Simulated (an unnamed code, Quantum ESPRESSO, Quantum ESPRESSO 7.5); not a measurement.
# Thickness dependence of 2H-MoS2

Wanted: polarisability and band edges of 2H-MoS2, layer by layer.

Method: plane-wave DFT, PBE, GBRV ultrasoft pseudopotentials (geometry by the unnamed code with PAW datasets; geometry under PBE and PBE-D3(BJ)), in Quantum ESPRESSO 7.5.

## Step 1: The structure

The cell holds 3 atoms: 2 S and 1 Mo. Its edges and angles: a = 3.180 Å, b = 3.180 Å, c = 20.263 Å, α = 90.0°, β = 90.0°, γ = 120.0°. It derives from MoS2. Vacuum lies along c.

Coordinates:

```cif
data_structure
_symmetry_space_group_name_H-M 'P 1'
_symmetry_Int_Tables_number 1
_cell_length_a 3.1800
_cell_length_b 3.1800
_cell_length_c 20.2626
_cell_angle_alpha 90.000
_cell_angle_beta 90.000
_cell_angle_gamma 120.000
_cell_volume 177.45
loop_
_atom_site_label
_atom_site_type_symbol
_atom_site_fract_x
_atom_site_fract_y
_atom_site_fract_z
_atom_site_occupancy
S1 S 0.33333 0.66667 0.41949 1
Mo2 Mo 0.00000 0.00000 0.50000 1
S3 S 0.33333 0.66667 0.58051 1
```

## Step 2: Relaxation with the unnamed code, 1 layer

The geometry comes first, from a plane-wave PAW code, so that the later runs on this slab share one structure.

Input file input.yaml:

```yaml
crystal:
  lattice:
    - [3.18, 0.0, 0.0]
    - [-1.59, 2.753960784, 0.0]
    - [0.0, 0.0, 20.262597738]
  atoms:
    - { symbol: S, position: [0.3333333333, 0.6666666667, 0.419492116] }
    - { symbol: Mo, position: [0.0, 0.0, 0.5] }
    - { symbol: S, position: [0.3333333333, 0.6666666667, 0.580507884] }
kpoints:
  mp_grid: { grid: [12, 12, 1] }
hamiltonian:
  xc: pbe
scf:
  occupations: { method: fermi_dirac, width: 0.05 }
  convergence: { dr2_threshold: 1.0e-08 }
efield:
  axis: 3
  dipole_correction: true
  ramp_position: 0.97
  ramp_width: 0.04
relax:
  f_tol: 0.01
  cell: { fix: [c, alpha, beta] }
output:
  write_potential: true
  write_density: true
  volumetric_format: npy
```

Started as:

```bash
dft run input.yaml --threads 4 --pin off --max-ram 8192MiB --backend cpu --events-out ev --progress --plain --runs-dir out
```

Numbers of over 12 decimals in the logs are rounded to 6 here.

The log of the run:

```text
Warning: relax.cell: scf.convergence.dr2_threshold = 1e-8 eV is looser than the 3e-10 eV advised for a relaxation that steers and ends on the stress (1e-10 eV for each atom of the cell: 3). What an SCF threshold leaves in a stress goes as its square root, and in the free energy as the threshold itself, and one threshold admits the most on a small cell: [figures from the program's tests cut] Set scf.convergence.dr2_threshold to 3e-10 eV or tighter. The threshold is an SCF's pass mark: one that does not reach it within its budget of iterations ends unconverged, or closes short of it on a stop that the run arms, and scf.convergence.dr2_threshold's page says what that costs each kind of run
Engine: dft, aarch64-unknown-linux-gnu
Pseudopotentials: kind: paw
Pseudopotential: S, paw, valence charge 6, recommended cutoff 420 eV (normal), S.paw
Pseudopotential: Mo, paw, valence charge 14, recommended cutoff 420 eV (normal), Mo.paw
Functional definition: PBE
  parameter kappa = 0.804
  parameter beta = 0.066725
  exchange = pbe_x(kappa = kappa, mu = beta*pi^2/3)
  correlation = pbe_c(beta = beta)
Crystal: 3 atoms, lattice volume = 177.452 Å³
Basis set: ecut = 420 eV, 3499 PW (Γ), exchange–correlation on 48×48×288 points (8 copies of the dense FFT grid, shifted against one another)
Bands: 17, of which v1, the nominal top of the filled ones, is band 13 counted from 1 (12 counted from 0)
Symmetry: 6 space group operations
k-points: 19 of 144 (time reversal used)
Non-local potential: S, projectors of the file, l = 0: 2, l = 1: 2, l = 2: 2
Non-local potential: Mo, projectors of the file, l = 0: 3, l = 1: 2, l = 2: 2, l = 3: 1
PAW form: soft (Blöchl's): semilocal exchange-correlation on the pseudo side does not see the compensation charge
PAW one-centre angular grid: S, 110 points (default); XC on 64 Gauss nodes
PAW one-centre angular grid: Mo, 590 points (default); XC on 64 Gauss nodes
Initial density: superposition of atomic densities (neutral atoms: chi_scale 0, normalization atom), corrected by the library's trained network
Initial wavefunctions: pseudopotential atomic-orbital guess
Functional: x = pbe(κ = 0.804, μ = 0.219515), c = pbe(β = 0.066725)
SCF iter   1: F=—  HF=-6762.728863 eV  |F-HF|=—  |Δ(HF+E_count)|=         —  Δρ=3.00e-3  dr2=4.93e-3  ethr=1.77e-3  p=0.000 e·Å  D=1.38e-4 V/Å  ΔV_dip=-0.00 eV  dr2_dipole=2.55e-7  V_vac-E_F(+/−)=5.12/5.13 eV  ⟨swp⟩=10.0  Hψ=2348  notcnv=0
efield: sawtooth ramp at fractional position 0.9700 (set: `efield.ramp_position`, or a place that a band, a saddle search or an elastic batch's reference lends), width 0.0400; the density the first Hamiltonian is built on has a dipole p = 0.000 e·Å; the dipole correction subtracts the counter field D = 1.38e-4 V/Å, which shifts the + side's vacuum level by -0.00 eV against the − side's; the planar-averaged density in the ramp window peaks in size at 2.8e-5 e/Å³
preconditioner: auto → none  [insulator: Δε(μ)=1.673 eV  Ē_g=7.767 eV  σ=0.050 eV  W_gap=1.00  n_scr=12 (ndim 8)  ℏωp=11.8 eV  f_vac=0.660  D(μ)=0.00/eV (n_scr^D=0)  ε∞_Penn≈3.3]
SCF iter   2: F=—  HF=-6762.735215 eV  |F-HF|=—  |Δ(HF+E_count)|=   6.35e-3  Δρ=1.83e-3  dr2=7.11e-3  ethr=1.90e-5  p=-0.000 e·Å  D=-2.23e-4 V/Å  ΔV_dip=0.00 eV  dr2_dipole=5.36e-6  V_vac-E_F(+/−)=5.13/5.13 eV  ⟨swp⟩=2.2  Hψ=760  notcnv=0
SCF iter   3: F=—  HF=-6762.737950 eV  |F-HF|=—  |Δ(HF+E_count)|=   2.73e-3  Δρ=1.88e-3  dr2=1.61e-2  ethr=1.90e-5  p=0.001 e·Å  D=9.18e-4 V/Å  ΔV_dip=-0.02 eV  dr2_dipole=5.58e-5  V_vac-E_F(+/−)=4.98/5.00 eV  ⟨swp⟩=2.1  Hψ=551  notcnv=0  recentre
SCF iter   4: F=—  HF=-6762.735415 eV  |F-HF|=—  |Δ(HF+E_count)|=   2.54e-3  Δρ=1.24e-3  dr2=7.04e-4  ethr=1.90e-5  p=-0.000 e·Å  D=-3.64e-4 V/Å  ΔV_dip=0.01 eV  dr2_dipole=1.13e-5  V_vac-E_F(+/−)=5.08/5.08 eV  ⟨swp⟩=2.0  Hψ=432  notcnv=0
SCF iter   5: F=—  HF=-6762.737104 eV  |F-HF|=—  |Δ(HF+E_count)|=   1.69e-3  Δρ=2.75e-4  dr2=8.18e-5  ethr=2.71e-6  p=0.000 e·Å  D=4.17e-4 V/Å  ΔV_dip=-0.01 eV  dr2_dipole=1.26e-5  V_vac-E_F(+/−)=5.04/5.04 eV  ⟨swp⟩=2.0  Hψ=466  notcnv=0
SCF iter   6: F=—  HF=-6762.737116 eV  |F-HF|=—  |Δ(HF+E_count)|=   1.14e-5  Δρ=2.69e-5  dr2=1.26e-6  ethr=3.15e-7  p=-0.000 e·Å  D=-3.47e-5 V/Å  ΔV_dip=0.00 eV  dr2_dipole=6.58e-8  V_vac-E_F(+/−)=5.04/5.04 eV  ⟨swp⟩=2.1  Hψ=482  notcnv=0
SCF iter   7: F=—  HF=-6762.737103 eV  |F-HF|=—  |Δ(HF+E_count)|=   1.28e-5  Δρ=1.54e-5  dr2=1.83e-7  ethr=4.85e-9  p=0.000 e·Å  D=1.55e-6 V/Å  ΔV_dip=-0.00 eV  dr2_dipole=1.04e-9  V_vac-E_F(+/−)=5.04/5.04 eV  ⟨swp⟩=2.1  Hψ=548  notcnv=0
SCF iter   8: F=—  HF=-6762.737103 eV  |F-HF|=—  |Δ(HF+E_count)|=   4.01e-7  Δρ=3.69e-6  dr2=1.36e-8  ethr=7.04e-10  p=-0.000 e·Å  D=-9.74e-6 V/Å  ΔV_dip=0.00 eV  dr2_dipole=1.04e-9  V_vac-E_F(+/−)=5.04/5.04 eV  ⟨swp⟩=2.0  Hψ=563  notcnv=0
SCF iter   9: F=-6762.737103 eV  HF=-6762.737103 eV  |F-HF|=3.18e-8  |Δ(HF+E_count)|=   6.74e-8  Δρ=1.51e-6  dr2=1.45e-9  ethr=3.85e-11  p=-0.000 e·Å  D=-1.58e-6 V/Å  ΔV_dip=0.00 eV  dr2_dipole=6.40e-12  V_vac-E_F(+/−)=5.04/5.04 eV  ⟨swp⟩=9.9  Hψ=2197  notcnv=0
SCF 1 converged in 9 iterations: F = -6762.737103 eV  dr2 = 1.45e-9
  greatest PAW one-centre occupation: 0.998 electrons in one spin orbital (limit 2), on the Mo atom at site 1 (counted from 0), in its partial waves of l = 0
relax step   1: F+E_penalty+E_count = -6762.73710330 eV  Δ(F+E_penalty+E_count) = +0.000e0 eV  max|allowed force component| = 1.139e0 eV/Å  Δτ_max = 0.0000 Å  P = -1.746 GPa  Ω = 177.452 Å³  fix = [c, alpha, beta]  reactions: c -3.354 GPa  (9 SCF iters, accepted)
Crystal: 3 atoms, lattice volume = 183.165 Å³
Basis set: ecut = 420 eV, 3631 PW (Γ), exchange–correlation on 48×48×288 points (8 copies of the dense FFT grid, shifted against one another)
Initial density: handed on by an earlier stage of this run
Initial wavefunctions: those handed on with the density
iter 1 solved again at ethr=2.20e-4 eV; its pass at ethr=3.10e-3 eV (dr2=5.72e-2 eV) is discarded
SCF iter   1: F=—  HF=-6762.768718 eV  |F-HF|=—  |Δ(HF+E_count)|=         —  Δρ=5.80e-3  dr2=6.68e-2  ethr=2.20e-4  p=-0.000 e·Å  D=-1.60e-6 V/Å  ΔV_dip=0.00 eV  dr2_dipole=9.92e-12  V_vac-E_F(+/−)=5.16/5.16 eV  ⟨swp⟩=1.8  Hψ=2466  notcnv=0
[...]
SCF iter   7: F=—  HF=-6762.815596 eV  |F-HF|=—  |Δ(HF+E_count)|=   3.54e-5  Δρ=1.49e-5  dr2=1.83e-6  ethr=1.21e-7  p=0.000 e·Å  D=8.15e-5 V/Å  ΔV_dip=-0.00 eV  dr2_dipole=4.13e-7  V_vac-E_F(+/−)=5.09/5.09 eV  ⟨swp⟩=2.0  Hψ=430  notcnv=0
SCF iter   8: F=—  HF=-6762.815582 eV  |F-HF|=—  |Δ(HF+E_count)|=   1.36e-5  Δρ=3.48e-6  dr2=1.41e-8  ethr=7.05e-9  p=0.000 e·Å  D=7.17e-6 V/Å  ΔV_dip=-0.00 eV  dr2_dipole=1.01e-10  V_vac-E_F(+/−)=5.09/5.09 eV  ⟨swp⟩=2.1  Hψ=458  notcnv=0
SCF iter   9: F=-6762.815582 eV  HF=-6762.815582 eV  |F-HF|=4.38e-9  |Δ(HF+E_count)|=   1.93e-9  Δρ=1.28e-6  dr2=5.36e-9  ethr=3.85e-11  p=-0.000 e·Å  D=-5.48e-6 V/Å  ΔV_dip=0.00 eV  dr2_dipole=1.60e-11  V_vac-E_F(+/−)=5.09/5.09 eV  ⟨swp⟩=10.9  Hψ=2406  notcnv=0
SCF 3 converged in 9 iterations: F = -6762.815582 eV  dr2 = 5.36e-9
relax step   3: F+E_penalty+E_count = -6762.81558223 eV  Δ(F+E_penalty+E_count) = -6.104e-2 eV  max|allowed force component| = 8.208e-2 eV/Å  Δτ_max = 0.0660 Å  P = -0.166 GPa  Ω = 178.217 Å³  energy of the carried Pulay correction = -2.451e-5 eV  fix = [c, alpha, beta]  reactions: c -0.232 GPa  (9 SCF iters, accepted)
[...]
relax step   4: F+E_penalty+E_count = -6762.81599527 eV  Δ(F+E_penalty+E_count) = -4.130e-4 eV  max|allowed force component| = 6.422e-3 eV/Å  Δτ_max = 0.0034 Å  P = -0.014 GPa  Ω = 177.994 Å³  energy of the carried Pulay correction = -1.739e-5 eV  fix = [c, alpha, beta]  reactions: c -0.019 GPa  (7 SCF iters, accepted)
Initial wavefunctions: pseudopotential atomic-orbital guess (no wavefunctions were taken with the density)
iter 1 solved again at ethr=1.77e-7 eV; its pass at ethr=3.10e-3 eV (dr2=4.61e-5 eV) is discarded
SCF iter   1: F=—  HF=-6762.815813 eV  |F-HF|=—  |Δ(HF+E_count)|=         —  Δρ=1.91e-5  dr2=1.61e-8  ethr=1.77e-7  p=-0.000 e·Å  D=-9.13e-7 V/Å  ΔV_dip=0.00 eV  dr2_dipole=1.03e-11  V_vac-E_F(+/−)=5.09/5.09 eV  ⟨swp⟩=4.6  Hψ=3586  notcnv=0
efield: sawtooth ramp at fractional position 0.9700 (set: `efield.ramp_position`, or a place that a band, a saddle search or an elastic batch's reference lends), width 0.0400; the density the first Hamiltonian is built on has a dipole p = -0.000 e·Å; the dipole correction subtracts the counter field D = -9.13e-7 V/Å, which shifts the + side's vacuum level by +0.00 eV against the − side's; the planar-averaged density in the ramp window peaks in size at 2.1e-6 e/Å³
eigensolver tolerance schedule: the retry pair's looser diagonalisation over-reported the residual by 2858.13 of it (diagonalisation noise at 0.20 of the residual, at the tolerance the schedule requests for it); recorded, not acted on — ethr = c·dr2/N_el stays at c = 1.0e-1
preconditioner: auto → none  [insulator: Δε(μ)=1.657 eV  Ē_g=8.018 eV  σ=0.050 eV  W_gap=1.00  n_scr=12 (ndim 8)  ℏωp=11.8 eV  f_vac=0.668  D(μ)=0.00/eV (n_scr^D=0)  ε∞_Penn≈3.2]
SCF iter   2: F=—  HF=-6762.815958 eV  |F-HF|=—  |Δ(HF+E_count)|=   1.45e-4  Δρ=9.61e-6  dr2=9.00e-9  ethr=3.85e-11  p=0.000 e·Å  D=1.38e-6 V/Å  ΔV_dip=-0.00 eV  dr2_dipole=2.61e-10  V_vac-E_F(+/−)=5.09/5.09 eV  ⟨swp⟩=9.9  Hψ=2931  notcnv=0
SCF iter   3: F=—  HF=-6762.815998 eV  |F-HF|=—  |Δ(HF+E_count)|=   4.00e-5  Δρ=4.78e-6  dr2=7.10e-8  ethr=3.46e-11  p=-0.000 e·Å  D=-1.22e-5 V/Å  ΔV_dip=0.00 eV  dr2_dipole=7.97e-9  V_vac-E_F(+/−)=5.09/5.09 eV  ⟨swp⟩=3.5  Hψ=646  notcnv=0  recentre
SCF iter   4: F=—  HF=-6762.816010 eV  |F-HF|=—  |Δ(HF+E_count)|=   1.24e-5  Δρ=1.47e-6  dr2=1.00e-8  ethr=3.46e-11  p=0.000 e·Å  D=5.46e-6 V/Å  ΔV_dip=-0.00 eV  dr2_dipole=2.35e-9  V_vac-E_F(+/−)=5.09/5.09 eV  ⟨swp⟩=3.5  Hψ=593  notcnv=0
SCF iter   5: F=-6762.816013 eV  HF=-6762.816011 eV  |F-HF|=1.77e-6  |Δ(HF+E_count)|=   1.29e-6  Δρ=8.89e-7  dr2=6.99e-10  ethr=3.46e-11  p=-0.000 e·Å  D=-2.24e-6 V/Å  ΔV_dip=0.00 eV  dr2_dipole=1.25e-10  V_vac-E_F(+/−)=5.09/5.09 eV  ⟨swp⟩=9.0  Hψ=2038  notcnv=0
SCF 5 converged in 5 iterations: F = -6762.816013 eV  dr2 = 6.99e-10
relax step   5: F+E_penalty+E_count = -6762.81601305 eV  Δ(F+E_penalty+E_count) = -1.777e-5 eV  max|allowed force component| = 6.442e-3 eV/Å  Δτ_max = 0.0000 Å  P = -0.013 GPa  Ω = 177.994 Å³  fix = [c, alpha, beta]  reactions: c -0.018 GPa  stress off target by 1.11e-2 GPa on what of the cell is left free  SCF on the basis re-selected at this cell (its energy is not comparable with the rows above)  (5 SCF iters)
basis re-selected at this cell: Δ(F+E_penalty+E_count) = -1.777e-5 eV, ΔP = +0.000 GPa vs the last step (what re-selecting the basis moved, of the pressure what is left beyond the Pulay correction that the steps carried, after the strain that the cell walked since its last selection, with what the two solves' SCF thresholds leave and, on support functions, any second-order correction that the steps lacked; it is no m [...]
WARN: The input density's exchange-correlation potential varies sharply where the density is thin. Do not read a vacuum level from v_tot or v_xc, or from such a field of the output density. On a cell that repeats whose density bears no net charge and no dipole along the vacuum's axis use v_es (v_loc + v_h of the components); under efield.dipole_correction with no amplitude use v_es + v_field, which holds any external [...]
SCF converged after 5 iterations
Free energy (F): -6762.816013 eV
Harris-Foulkes:  -6762.816011 eV  (|F-HF|=1.77e-6)
Internal energy: -6762.816013 eV  (E = F + TS)
E sigma→0 (E₀):  -6762.816013 eV
Fermi energy:    -0.222143 eV
Dipole field:    D = 0.000014 V/Å  (p = 0.000013 e·Å, saw-weighted, corrected)
Work function:   Φ+ = 5.0921 eV   Φ− = 5.0924 eV
Levels:          The Fermi level and band energies are counted from a zero that moves with the ramp; work functions are not
--- Per-component energies (eV) ---
  E_band       = -449.420550
  E_kinetic    = 654.870611
  E_local      = -16265.346521  (includes V_loc(G=0)·N_el)
  E_nonlocal   = 199.059956
  E_hartree    = 7759.796234
  E_xc         = -378.026057
  E_vxc        = -404.332034  (∫ρ·V_xc dr)
  E_paw        = -4401.469048  (= ΣΔE_a)
  E_vpaw       = -153.265961  (= ΣTr[D̂ρ^β])
  E_aug_tail   = 0.000043  (compensation charges beyond the density's cutoff)
  E_efield     = 0.000000  (sawtooth field / dipole correction)
  E_vefield    = -0.000072  (∫n·V_field dr)
  E_ewald      = 5668.298770
  E_smearing   = -0.000000  (= −TS)
  E_closure    = -0.000000  (closes the sum)
  Σ components = -6762.816013   (vs F -6762.816013, Δ=0.00e0)
--- Forces (eV/Å), atoms counted from 1 ---
  atom   1  S      0.00000000    -0.00000000     0.00643984
  atom   2  Mo     0.00000000    -0.00000000    -0.00000709
  atom   3  S      0.00000000    -0.00000000    -0.00643828
  max |Σ_I F_I| component: 5.52e-6 eV/Å
--- Stress (GPa, compression-positive) ---
       -0.011077       0.000000       0.000000
        0.000000      -0.011077      -0.000000
        0.000000      -0.000000      -0.018056
  P = ⅓ Tr σ = -0.0134 GPa (-0.134 kbar)
--- Band table (eV; the first three rows and the last of 19) ---
  k-point 0: bands = [... 9 lower, -2.8359, -2.5738, -2.5738, -1.0709, 1.6828, 1.6828, 1.9298, 1.9298]
  k-point 1: bands = [... 9 lower, -3.3277, -2.7361, -2.2382, -1.1229, 1.5496, 1.6543, 1.8146, 1.8613]
  k-point 2: bands = [... 9 lower, -3.2732, -3.1187, -2.1460, -1.3569, 1.2250, 1.4960, 1.5466, 2.2709]
  k-point 18: bands = [... 9 lower, -4.6116, -3.9318, -3.2115, -1.0894, 0.5857, 1.9892, 2.4555, 3.7711]
--- Relaxed structure (4 steps of the walk, 4 accepted, 1 SCFs on fresh bases) ---
  F+E_penalty+E_count = -6762.81601305 eV   max|allowed force component| = 6.442e-3 eV/Å   (the final SCF, on the basis selected at the relaxed cell)
  cell:  # Å, volume = 177.9940 Å³
    - [3.184856, 0, 0]
    - [-1.592428, 2.758167, 0]
    - [0, 0, 20.262597738]
  atoms:
    - { symbol: S, position: [0.333333, 0.666667, 0.422864] }
    - { symbol: Mo, position: [0, -2.878355989888598e-17, 0.500000] }
    - { symbol: S, position: [0.333333, 0.666667, 0.577136] }
```

Elapsed: 8 s, on 4 threads of Arm Neoverse V1, shared host; peak memory 0.45 GiB; 28 s of CPU time.

Relaxation path:

```csv
step,energy less that of the first step (eV),largest force component (eV/Å),pressure (GPa),volume (Å³)
1,0.0000,1.1387,-1.75,177.45
2,-0.0174,0.9256,0.63,183.16
3,-0.0785,0.0821,-0.17,178.22
4,-0.0789,0.0064,-0.01,177.99
5*,-0.0789,0.0064,-0.01,177.99
```

Relaxation steps marked * repeat the geometry before them on a plane-wave basis chosen anew for their cell, so energy and pressure can jump there.

```csv
cell as run,before,after,change
a (Å),3.180,3.185,+0.2 %
b (Å),3.180,3.185,+0.2 %
```

The atoms that moved most (Å, along periodic axes as changes of fractional coordinates times the final cell, across vacuum about the mean position):

```csv
atom,dx,dy,dz,length
S1,0.000,0.000,0.068,0.068
S3,0.000,0.000,-0.068,0.068
```

The relaxed structure:

```xyz
3
Lattice="3.1849 0.0000 0.0000 -1.5924 2.7582 0.0000 0.0000 0.0000 20.2626" Properties=species:S:1:pos:R:3
S     0.0000    1.8388    8.5683
Mo    0.0000    0.0000   10.1313
S     0.0000    1.8388   11.6943
```

This step gave:

| Item | Value |
| --- | --- |
| free energy | -6762.8160 eV |
| Fermi energy | -0.2221 eV |
| gap by band count | 1.657 eV |
| symmetry operations | 6 |
| dipole along the normal | 1.35e-5 e·Å |
| vacuum level at the upper face over a Fermi level inside the gap | 5.092 eV |
| vacuum level at the lower face over a Fermi level inside the gap | 5.092 eV |

(Part 1 of 7 ends here.)

[Logs are printed without paths, hosts, clocks, repeated set-up lines and the standing remarks that a program may print on its own settings, such as how far it seeks lower states.]

[Hosts, paths, dates, database ids (printed as entryN), source tags and the programs' standing remarks are cut or masked in the printed files.]

[Maps of the electrostatic potential energy from the unnamed code leave out the sawtooth potential of an applied field or a dipole correction, so their vacuum need not be flat; planar profiles and work functions include it.]
